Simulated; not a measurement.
# Ionic part of the dielectric constant of CaBeZnN2, mode by mode

Method: DFT PBEsol, scalar-relativistic, plane waves, PAW. Settings: 420 eV plane-wave cutoff, Γ-centred 9×9×6 mesh, fixed occupations. No spin polarisation. Phonons by linear response, acoustic sum rule imposed.

It takes space group P3m1 (No. 156, trigonal). The conventional cell has a = 3.310 Å, b = 3.310 Å, c = 5.677 Å, α = 90.00°, β = 90.00°, γ = 120.00°. Ca (site symmetry 3m) is surrounded by 6 N at 2.43 to 2.54 Å. Be (site symmetry 3m) has 4 N at 1.90 to 2.01 Å as nearest neighbours. Zn (site symmetry 3m) is surrounded by 4 N at 1.97 to 2.03 Å. Around N (site symmetry 3m) lie 3 Be at 2.01 Å and 1 Zn at 2.03 Å. Around N (site symmetry 3m) lie 1 Be at 1.90 Å and 3 Zn at 1.97 Å.

The cell was built by swapping an element in a database structure (itself possibly hypothetical) and relaxing; it need not be the stable form of this composition. The run warned that the force constants aren't converged on this k mesh, so the frequencies and all that is formed from them are rough.

The primitive cell has V = 53.88 Å³ and ε∞,yy = 6.416. Each polar mode adds Δε = (4.92064×10⁷/V)·S/ν² along y, with S its oscillator strength in e²/amu, ν in cm⁻¹ and V in Å³.

Problem. From these modes, find each Δε and ε0,yy.
```csv
ν (cm⁻¹),S_yy (e²/amu)
152.4,0.03813
269.6,0.746
359.1,0.2076
528.0,0.6628
```

Solution.
| ν (cm⁻¹) | Δε |
| --- | --- |
| 152.4 | 1.50 |
| 269.6 | 9.37 |
| 359.1 | 1.47 |
| 528.0 | 2.17 |

The sum is 14.514, so ε0,yy = 20.93; the run's tensor has 20.93.

Problem. Where do the longitudinal modes lie for a wave vector along y?

Solution. At 157, 330, 412, 661 cm⁻¹. The Lyddane–Sachs–Teller product Π(ν_LO/ν_TO)² = 3.26 matches ε0/ε∞ = 3.26.

The PBEsol phonon run behind this needed 23 min of wall time on 2 threads (processor not recorded). The program was a development build.
